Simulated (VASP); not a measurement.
Crystal: HfTe2.

```
Hf Te
1.0
     3.91000    0.00000    0.00000
    -1.95500    3.38616    0.00000
     0.00000    0.00000    6.42000
Hf Te
1 2
Direct
  0.00000 0.00000 0.00000
  0.66667 0.33333 0.73500
  0.33333 0.66667 0.26500
```

The cell was built by a generator and needn't be a form met in nature.

| Quantity | Value |
| --- | --- |
| Program | VASP 6.6.1 |
| Task | relaxation of cell and atoms |
| Functional | PBE |
| Potentials or basis | VASP PAW PBE potentials, release 64 (Hf_pv, Te) |
| Cutoff | 520 eV |
| k mesh | 5 × 5 × 3 |
| Occupations | gaussian, width 0.15 eV |
| Spin | no spin polarisation |

At the start: pressure 5.5 GPa; volume 28.33 Å³/atom.

**Question.** How do energy, volume and symmetry change on relaxing?

**Answer.** Over 14 steps the energy falls by 49.3 meV/atom and the volume is 31.61 Å³/atom (+11.6 %); space group P-3m1 (No. 164, to 0.05 Å).

The path:
```
step  energy change (eV)  largest force (eV/Å)  pressure (GPa)  volume (Å³)
   1              0.0000                0.7788            5.49        85.00
   2              0.0084                1.0023           -4.28        97.49
   3             -0.1151                0.1599           -0.20        90.76
   4             -0.1151                0.1400           -0.21        90.63
   5             -0.1056                0.0976            1.26        89.00
   6             -0.1150                0.1213            0.25        90.50
   7             -0.1225                0.1254            0.16        90.65
   8             -0.1334                0.1542            0.38        91.06
   9             -0.1392                0.1797            0.10        92.49
  10             -0.1370                0.2620           -1.41        96.87
  11             -0.1417                0.2219           -0.86        94.73
  12             -0.1418                0.2109           -0.69        94.09
  13             -0.1440                0.1625           -0.30        94.28
  14             -0.1478                0.0365           -0.13        94.83
```

Final structure:
```
Hf Te
1.0
     3.96631    0.00000    0.00000
    -1.98315    3.43492    0.00000
     0.00000    0.00000    6.96083
Hf Te
1 2
Cartesian
  -1.9832 3.4349 0.0000
  1.9832 1.1450 5.1825
  0.0000 2.2899 1.7783
```

Caveat: the k mesh is coarse (spacing up to 0.37 Å⁻¹), so the values aren't converged; this functional lacks dispersion, which binds the layers, so the pressure and a relaxed spacing across them are unreliable.

Run time: the PBE cell relaxation behind this (3 atoms in its input) took 46 s (wall time) on one MPI rank of Intel Xeon Platinum 8488C (Sapphire Rapids). Launch command: `mpirun -np 1 vasp_std > vasp.out`. The host was shared, so the time is rough.
